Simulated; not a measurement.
# Charge transition levels of O started on a N site in zincblende BN

Supercell of 64 atoms (a = 7.212 Å, b = 7.212 Å, c = 7.212 Å, α = 90.00°, β = 90.00°, γ = 90.00°), the single k point (¼, ¼, ¼) without its symmetry partners, the program with PAW and plane waves, without spin–orbit coupling. Each charge state was relaxed with PBEsol; other functionals are single points on PBEsol atoms; where several starts ran, each row takes the lowest. The valence top and gap of the host come from its small cell on a dense mesh, with the band extrema sought between the mesh points, lined up by the mean potential. Energies hold the monopole and alignment terms (assumed dielectric constant 7.1) and put the Fermi level at the host's valence top.

PBEsol (host gap 4.30 eV):

| charge | energy less that of q = +1 (eV) | moment (μB) | nearest atoms to the placed atom or the middle of the vacant sites (Å) |
| --- | --- | --- | --- |
| +1 | 0.000 | 0 (no spin) | B 1.64, B 1.64, B 1.64, B 1.64 |
| 0* | 4.365 | 1.0 | B 1.63, B 1.67, B 1.68, B 1.68 |
| −1 | 8.819 | 0 (no spin) | B 1.53, B 1.54, B 1.55, B 2.30 |

Question: Where do the PBEsol transition levels lie? A level (q/q′) is [E(q′) − E(q)]/(q − q′).

Answer: Among the charges computed, from the valence top: (+1/0) at 4.37 eV (with a starred state), above the gap; (0/−1) at 4.45 eV (with a starred state), above the gap.

HSE06 (host gap 5.80 eV):

| charge | energy less that of q = +1 (eV) | moment (μB) | nearest atoms to the placed atom or the middle of the vacant sites (Å) |
| --- | --- | --- | --- |
| +1 | 0.000 | 0 (no spin) | B 1.64, B 1.64, B 1.64, B 1.64 |
| −1 | 10.750 | 0 (no spin) | B 1.53, B 1.54, B 1.55, B 2.30 |

Question: Where do the HSE06 transition levels lie? A level (q/q′) is [E(q′) − E(q)]/(q − q′).

Answer: Among the charges computed, from the valence top: (+1/−1) at 5.38 eV, across charges that are missing here (it is a level only if those are never the lowest).

* the charge sits partly or wholly in a band of the host, so this cell can't place a level with this state, and a match or miss with it says little.

A level within a few tenths of an eV of an edge may be shallow, or near the edge only because that functional's gap is too small. A cell of this size at one k point can't place a shallow carrier.

Semilocal functionals tend to spread a hole or an electron that a hybrid traps, and a hybrid on PBEsol atoms lacks the distortion that traps it.

By PBEsol the host's top filled band at this k point lies 0.38 eV below the valence top and its lowest empty band 1.15 eV above the conduction edge. A charge in those bands shifts the levels by as much, and the point-charge term doesn't apply to it.

A level outside the gap means that one of its two charge states isn't stable for a Fermi level in the gap, in this cell.

Oxygen brings one valence electron more than nitrogen, so the +1 state is isoelectronic with the host and keeps four equal, rather stretched B–O contacts. In the −1 state three of these shorten to 1.53–1.55 Å while the fourth opens to 2.30 Å, too long for a bond. This suggests a DX-like rearrangement: two electrons that would otherwise enter B–O antibonding or conduction states are accommodated by breaking one contact, probably as a pair largely on the boron left behind.

With HSE06, +1 lies below −1 over most of the gap, and the order reverses at 5.38 eV, high in the gap. Oxygen would then tend to capture electrons in strongly n-type material instead of supplying them. PBEsol puts the corresponding balance too close to the conduction edge to confirm this, perhaps because its edge lies lower relative to the localised pair. Neither set establishes negative-U behaviour, which hinges on a reliable neutral state. How readily oxygen enters the nitrogen site is a separate question that these energy differences leave open.

Timing: 11 of the runs behind this (inputs of 2 to 64 atoms) took 0.5 s to 12 min of wall time each (median 5.2 s), on 7 to 8 threads of Arm Neoverse V2 (where recorded), plus one NVIDIA GB200 or GB300 GPU for 9 of the runs. Of these: PBEsol single point (3 runs, 2 to 12 atoms), 0.5 to 3.6 s each on 7 to 8 threads, plus one NVIDIA GB300 GPU for 2 of the runs; PBEsol relaxation (64 atoms), 3.6 s on one NVIDIA GB300 GPU, with 8 threads; HSE06 single point (5 runs, 2 to 64 atoms), 3.9 s to 12 min each on 7 to 8 threads, plus one NVIDIA GB200 or GB300 GPU for 4 of the runs. Launch command of the longest: `dft run in.yaml --threads 8 --pin off --max-ram 118750MiB --runs-dir r --events-out ev --progress --plain --backend cuda --devices 0,`. This isn't a like-for-like benchmark. Some machines were shared with other jobs. The program was a development build.
